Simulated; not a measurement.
The calculation used an electronic-structure code, DFT PBE, scalar-relativistic, plane waves, PAW. All cells share a 420 eV cutoff and Γ-centred k meshes spaced at most about 0.3 Å⁻¹ (about 0.25 or finer for metals, 2π included). No spin polarisation.

These are static total energies at zero pressure.

Question: Order these relaxed structures of Zn4SeO3 by energy, lowest first, with the energy over the lowest of them.
A. Space group I-42m (No. 121), tetragonal, a = 4.933 Å, c = 9.552 Å. Zn has 3 O at 2.02–2.05 Å and 1 Se at 2.39 Å; Se has 4 Zn at 2.39 Å; around O on a site of symmetry -42m lie 4 Zn at 2.02 Å; O on a site of symmetry -4 has 4 Zn at 2.05 Å.
B. Space group P-43m (No. 215), cubic, a = 4.892 Å. Around Zn lie 3 O at 2.05 Å and 1 Se at 2.35 Å; Se has 4 Zn at 2.35 Å; O has 4 Zn at 2.05 Å.
C. Space group P3m1 (No. 156), trigonal, a = 3.456 Å, c = 11.380 Å. Zn on its first site is surrounded by 1 O at 1.97 Å and 3 Se at 2.37 Å; Zn on its second site is surrounded by 4 O at 2.02–2.06 Å; around Se lie 3 Zn at 2.37 Å and 1 Zn at 2.53 Å; O on its first site is surrounded by 4 Zn at 1.97–2.07 Å; 4 more sites not described.

Answer: A (0 meV/atom), B (36 meV/atom), C (47 meV/atom). Counting O or Se atoms around Zn (for each partner element, those within 1.25 times its shortest distance or 1.15 times the sum of covalent radii, where it is the nearest in units of that sum or under 1.3): A has Zn 4; B has Zn 4; C has Zn 4. All come from invented guesses. The lowest form computed isn't among them: it has Se and O ordered on wurtzite sites, space group P6_3mc (No. 186), 14.6 Å³/atom and lies 14 meV/atom below the best shown.

The k mesh leaves some 4 meV/atom of noise in the energy of each metallic cell. Cells relaxed within their symmetry can be saddle points. Some structure types and database cells were kept out of the candidates from the start, so a known form may be missing.
